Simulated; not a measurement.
# In₃Se₂ polymorphs, one row open

The calculation used DFT PBE, scalar-relativistic, plane waves, PAW. All cells share a 420 eV cutoff and Γ-centred k meshes spaced about 0.3 Å⁻¹ or finer (0.25 for metals, 2π included). No spin polarisation.

These are static total energies at zero pressure. Rows are sorted by volume; energies count from the lowest form computed. Coordination counts Se atoms around In (those within 1.25 times the shortest such distance or 1.15 times the sum of covalent radii, 1.27 where that leaves under three; a plus sign parts nearer from farther groups; the shortest distance is added where it exceeds 1.18 times the sum of covalent radii; a slash parts the counts of unlike sites).

```csv
row,form,source,atoms,coordination,V (Å³/atom),gap on mesh (eV),ΔE (meV/atom)
1,"anti-tetradymite type, R-3m",invented,5,In 3/6 from 3.1 Å,28.0,0,0
2,P-4m2,invented,5,In 4/4+1 from 3.3 Å,28.6,0,118
3,I4/mmm,invented,5,In 4/4 from 3.2 Å,29.4,0,119
4,P-6m2,invented,5,In 3/6 from 3.3 Å,30.9,0,86
5,P-3m1,invented,5,In 3/6 from 3.3 Å,31.6,0,?
6,P6_3/mmc,invented,10,In 3/6 from 3.2 Å,31.7,0,77
```

The cell of row 5:

```cif
data_structure
_symmetry_space_group_name_H-M 'P-3m1'
_symmetry_Int_Tables_number 164
_cell_length_a 4.1454
_cell_length_b 4.1454
_cell_length_c 10.6171
_cell_angle_alpha 90.000
_cell_angle_beta 90.000
_cell_angle_gamma 120.000
_cell_volume 158.00
loop_
_atom_site_label
_atom_site_type_symbol
_atom_site_symmetry_multiplicity
_atom_site_Wyckoff_symbol
_atom_site_fract_x
_atom_site_fract_y
_atom_site_fract_z
_atom_site_occupancy
In1 In 2 c 0.00000 0.00000 0.35292 1
In2 In 1 a 0.00000 0.00000 0.00000 1
Se1 Se 2 d 0.33333 0.66667 0.21260 1
```

**Question.** How far above the lowest form does the open row lie?

**Answer.** 80 meV/atom, which puts it level, within the accuracy, with row 6 and below row 4. Counting Se atoms around In, row 5 has In 3/6 from 3.3 Å and the lowest form (row 1) has In 3/6 from 3.1 Å.

An observed structure of this formula, if there is one, may be missing.

The k mesh leaves some 4 meV/atom of noise in the energy of each metallic cell. In R-3m, P-3m1, P-6m2, P-4m2, I4/mmm an odd number of electrons in the primitive cell allows no gap without spin; a larger cell or a magnetic state could open one. Cells relaxed within their symmetry can be saddle points. Some candidate types were left out of the draw beforehand, so a known form may be missing.

The open row is best read as InSe-like layers, with In–In pairs inside and a further In between them. That interlayer In has six Se neighbours only from 3.3 Å, too far for ordinary covalent bonds. This suggests an In⁺-like ion that keeps its 5s pair and passes roughly one electron to the layers, where it probably occupies In–In antibonding states and weakens the pairs.

All four 3/6 forms lie below the two 4/4 forms, but Se coordination can't explain why row 1 is so far below the other three. Density alone doesn't order the energies either, since the compact 4/4 forms are the least favourable. A likelier cause is the stacking: the anti-tetradymite type staggers facing In layers, giving each In several In neighbours and more delocalised metal–metal bonding than isolated pairs allow. The ranking doesn't show that even row 1 would survive decomposition into indium and the known, more selenium-rich In₄Se₃.

Time and hardware: 12 of the runs behind this (PBE cell relaxation; inputs of 5 to 10 atoms) took 31 s to 9.4 min of wall time each (median 67 s), on one thread of Arm Neoverse V1. Launch command: `dft run input.yaml --threads 1 --pin off --max-ram 2560MiB --backend cpu --events-out ev --progress --plain --runs-dir out`. The hosts were shared, and the program was a development build.
